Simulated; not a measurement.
All numbers below come from DFT PBE, scalar-relativistic, plane waves, PAW. Cutoff 420 eV, Γ-centred k meshes of 216 to 1568 points, fixed occupations in insulators, in metals Fermi–Dirac smearing of 0.15 eV (Gaussian, 0.2 eV, where magnetic), no spin polarisation. Some cells are trial structures made by swapping elements. Values of metals depend on mesh and smearing. Spin–orbit coupling is left out.

Optical modes at Γ:
| frequency (cm⁻¹) | degeneracy |
| --- | --- |
| 46 | 2 |
| 164 | 1 |
| 193 | 1 |
| 212 | 2 |
| 224 | 2 |
| 236 | 1 |

Question: Which crystal gives this?
A. Ga2SbAs (P3m1, 4 atoms in the cell, 26.9 Å³/atom, As next to 4 Ga)
B. TaSb (P4/mmm, 2 atoms in the cell, 24.3 Å³/atom, Ta next to 2 Sb and 4 Ta)
C. Li2ClF (P3m1, 4 atoms in the cell, 15.5 Å³/atom, F next to 4 Li)
D. ZrSi7 (P-43m, 8 atoms in the cell, 22.5 Å³/atom, Zr next to 4 Si)

Answer: A. Ga2SbAs, with 9 optical modes from 4 atoms and the highest at 236 cm⁻¹, against 518 in Li2ClF. Its symmetry allows no threefold modes, which ZrSi7 must have.

Run times: 4 timed runs behind this (PBE phonon) took 71 s to 3.4 min of wall time each, on 1 to 4 threads of Arm Neoverse V2 or Intel Xeon Platinum 8559C (Emerald Rapids), where recorded. Some hosts were shared, and the program was a development build.
